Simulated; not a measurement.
Equation of state of beryllium, hcp

Theory: DFT, revPBE, plane waves (420 eV) with PAW, scalar-relativistic. The PAW files were generated under PBE, with cores re-solved for the functional.

The cell is scaled uniformly from the relaxed one, with fractional coordinates and shape fixed. Energies are extrapolated to zero smearing, pressures are those at the given smearing. Magnetic state: spin not included.

| V (Å³/atom) | E − E₀ (meV/atom) | P (GPa) |
| --- | --- | --- |
| 7.114 | 51.7 | 18.73 |
| 7.437 | 21.5 | 11.36 |
| 7.761 | 5.0 | 5.18 |
| 8.084 | 0.0 | 0.00 |
| 8.407 | 4.6 | -4.37 |
| 8.731 | 17.3 | -8.05 |
| 9.054 | 36.8 | -11.15 |

Task: Fit a third-order Birch-Murnaghan equation.

Result: V₀ = 8.08 Å³/atom, B₀ = 119 GPa, B₀′ = 3.3.

Timing: 7 timed runs behind this (revPBE equation of state; inputs of 2 atoms) needed 3.7 to 6.7 s of wall time each (median 5.6 s), on one thread (processor not recorded). The program was a development build.
